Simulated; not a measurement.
Computed with an electronic-structure code, DFT PBE, scalar-relativistic, plane waves, PAW. Settings: cutoff 420 eV, Γ-centred meshes spaced at most about 0.3 Å⁻¹, and about 0.25 Å⁻¹ or finer for metals (2π included), Gaussian smearing. Spin is collinear.

These are static total energies at zero pressure.

Compare these two cells of Ti3N2O, each relaxed at this level.

A. (parallel moments up to 0.3 μB) Space group P-6m2 (No. 187), hexagonal, a = 2.885 Å, c = 8.208 Å. Ti on a site of symmetry -6m2 is surrounded by 6 N at 2.17 Å, 2 Ti at 2.68 Å and 6 Ti at 2.89 Å; Ti on a site of symmetry 3m is surrounded by 3 N at 2.11 Å, 3 O at 2.19 Å, 1 Ti at 2.68 Å and 7 Ti at 2.85–2.89 Å; around N lie 6 Ti at 2.11–2.17 Å and 1 O at 2.72 Å; O is surrounded by 6 Ti at 2.19 Å, 2 N at 2.72 Å and 6 O at 2.89 Å.

B. (parallel moments up to 0.3 μB) Space group R32 (No. 155), trigonal, a = 4.997 Å, c = 8.187 Å. Around Ti lie 4 N at 2.14–2.15 Å, 2 O at 2.16 Å and 8 Ti at 2.73–2.91 Å; N is surrounded by 6 Ti at 2.14–2.15 Å; O has 6 Ti at 2.16 Å.

Problem. Which arrangement of the elements on these sites is preferred, and by what margin?

Solution. They are level within the accuracy (4 meV/atom apart, with B the lower in these runs). The two share one framework of sites and differ in which element sits where. A has N and O ordered on tungsten carbide sites, space group P-6m2 (No. 187), 9.9 Å³/atom and no gap on its mesh; B has N and O ordered on tungsten carbide sites, space group R32 (No. 155), 9.8 Å³/atom and no gap. Counting N or O atoms around Ti (for each partner element, those within 1.25 times its shortest distance or 1.15 times the sum of covalent radii, where it is the nearest in units of that sum or under 1.3), A and B both have Ti 6. Both come from invented guesses. The lowest form computed isn't among them: it has N and O ordered on rock salt sites, space group P-3m1 (No. 164), 9.7 Å³/atom and lies 177 meV/atom below the best shown.

The k mesh leaves some 4 meV/atom of noise in the energy of each metallic cell. The magnetic state reached may not be the lowest. Cells relaxed within their symmetry can be saddle points.
